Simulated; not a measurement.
Write the native input for the program that does the following.

```yaml
Task: phonons
Functional: PBEsol
Potentials_or_basis: all-electron PAW datasets made for the crystal
Cutoff: 260 eV (chosen from the basis error)
k_mesh: 9 × 9 × 8
Occupations: fermi-dirac, width 0.05 eV
Spin: no spin polarisation
```

Crystal: PtS.

```
CELL_PARAMETERS angstrom
3.52876 0.00000 0.00000
-1.76438 3.05600 0.00000
0.00000 0.00000 3.44390
ATOMIC_POSITIONS crystal
Pt 0.00000 0.00000 0.00000
S 0.66667 0.33333 0.50000
```

The cell comes from a database or a generator and needn't be the stable form of this composition.

These files were run (other wordings do the same):

input.yaml

```yaml
crystal:
  lattice:
    - [3.52876128, 0.0, 0.0]
    - [-1.76438064, 3.05599692, 0.0]
    - [0.0, 0.0, 3.44389618]
  atoms:
    - { symbol: Pt, position: [0.0, 0.0, 0.0] }
    - { symbol: S, position: [0.6666666667, 0.3333333333, 0.5] }
kpoints:
  mp_grid: { grid: [9, 9, 8] }
scf:
  occupations: { method: fermi_dirac, width: 0.05 }
hamiltonian:
  xc: pbesol
  pseudopotentials: { kind: all_electron, datasets: crystal }
output: {}
phonons:
  method: fd
  supercell: [1, 1, 1]
```

Potentials or basis: all-electron PAW datasets made for the crystal.

Launch:

```bash
$ dft run input.yaml --threads 1 --pin off --max-ram 3072MiB --backend cpu --events-out ev --progress --plain --runs-dir out
```

Results of the run:

The band gap on the k mesh is none (metal or under the smearing width). The highest phonon frequency at Γ is 0 cm⁻¹ and the most unstable mode is 219i cm⁻¹.

Caveat: a metal's response needs a denser mesh; some modes are imaginary.

Wall time 69 s on 1 thread of Arm Neoverse V2 (shared host), peak memory 0.71 GiB.
